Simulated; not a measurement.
Computed with DFT PBE, scalar-relativistic, plane waves, PAW. All cells share a 420 eV cutoff and Γ-centred k meshes spaced about 0.3 Å⁻¹ or finer (0.25 for metals, 2π included). Collinear spin where magnetic atoms keep a moment.

These are static total energies at zero pressure.

Compare these two cells of MgFe3O, each relaxed at this level.

A. (ferromagnetic moments up to 2.7 μB)

Space group P4/mmm (No. 123). a = 2.934 Å, b = 2.934 Å, c = 19.459 Å, α = 90.00°, β = 90.00°, γ = 90.00°
```
atom  site  symmetry       x       y       z
  Mg    2g       4mm  0.0000  0.0000  0.1135
  Mg    1c     4/mmm  0.5000  0.5000  0.0000
  Fe    2h       4mm  0.5000  0.5000  0.2207
  Fe    2g       4mm  0.0000  0.0000  0.7140
  Fe    2h       4mm  0.5000  0.5000  0.3589
  Fe    2g       4mm  0.0000  0.0000  0.4295
  Fe    1d     4/mmm  0.5000  0.5000  0.5000
   O    2h       4mm  0.5000  0.5000  0.1103
   O    1a     4/mmm  0.0000  0.0000  0.0000
```

B. (ferromagnetic moments up to 2.7 μB)

Space group P4/mmm (No. 123). a = 2.947 Å, b = 2.947 Å, c = 6.827 Å, α = 90.00°, β = 90.00°, γ = 90.00°
| atom | site | symmetry | x | y | z |
| --- | --- | --- | --- | --- | --- |
| Mg | 1a | 4/mmm | 0.0000 | 0.0000 | 0.0000 |
| Fe | 2h | 4mm | 0.5000 | 0.5000 | 0.6909 |
| Fe | 1b | 4/mmm | 0.0000 | 0.0000 | 0.5000 |
| O | 1c | 4/mmm | 0.5000 | 0.5000 | 0.0000 |

Task: Which would you expect to be lower, and how large is the difference?

Result: A is lower, by 274 meV/atom. A has space group P4/mmm (No. 123), 11.2 Å³/atom and no gap on its mesh; B has space group P4/mmm (No. 123), 11.9 Å³/atom and no gap. Counting Fe or Mg atoms around O (for each partner element, those within 1.25 times its shortest distance or 1.15 times the sum of covalent radii, where it is the nearest in units of that sum or under 1.3), A and B both have O 6. The denser one is the lower, and pressure would at first widen the difference. Both come from trial cells of a structure search.

No Hubbard U is applied to the 3d shell of Fe. Another magnetic order may lie lower. Cells relaxed within their symmetry can be saddle points.

Of two of the runs behind this (PBE cell relaxation; inputs of 5 to 15 atoms), the shorter needed 5.4 min of wall time and the longer 20 min, on one thread of Intel Xeon Platinum 8375C (Ice Lake). Launch command: `dft run input.yaml --threads 1 --pin off --max-ram 2560MiB --backend cpu --events-out ev --progress --plain --runs-dir out`. The hosts were shared, so the times are rough. The program was a development build.
